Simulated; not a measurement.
The system is TcTe2.

```
Tc Te
1.0
     3.54464   -2.17293    0.00000
     3.54464    2.17293    0.00000
    -0.00349    0.00000    4.99869
Tc Te
1 2
Direct
  0.00000 0.00000 0.00000
  0.68790 0.68790 0.28890
  0.31210 0.31210 0.71110
```

The cell comes from a database or a generator and needn't be the stable form of this composition.

Base run:

| Quantity | Value |
| --- | --- |
| Program | unnamed code |
| Functional | PBEsol |
| Potentials or basis | built-in PAW earlier set |
| Cutoff | 500 eV (not typed: the program's choice for these potentials) |
| k mesh | 5 × 5 × 4 |
| Occupations | gaussian, width 0.05 eV |
| Spin | collinear spin, ferromagnetic start |
| Starting moments | [0.5, 0.0, 0.0] μB |
| Hubbard terms | Tc d U = 6 eV |

Its results: band gap on the k mesh none (metal or under the smearing width); pressure 7.1 GPa; net moment 3.27 μB per cell; site moments Tc +3.05; Te -0.14 μB; largest force 1.006 eV/Å.

Question: The run is repeated on the same cell with these changes: hubbard terms from Tc d U = 6 eV to Tc d U = 2 eV. What comes out?

Answer: Band gap on the k mesh none (metal or under the smearing width); pressure -1.3 GPa; net moment 2.53 μB per cell; site moments Tc +2.16; Te -0.05 μB; largest force 1.201 eV/Å.

Caveats: the magnetic or orbital state may not be the lowest; the PAW data sets come from PBE, with cores solved anew for the run's functional, which leaves a small shift of forces and pressure; the U is typed as a test and isn't derived for this compound; forces of over 1 eV/Å show positions far from the minimum, so gaps and moduli don't describe the material at rest.

Cost: of two timed runs behind this (PBEsol+U single point; inputs of 3 atoms), the shorter took 3.6 s of wall time and the longer 9.9 s, on 2 threads of AMD EPYC 9R45 (Zen 5). Launch command: `dft run input.yaml --threads 2 --pin off --max-ram 5632MiB --backend cpu --events-out ev --progress --plain --runs-dir out`. The hosts were shared, and the program was a development build.
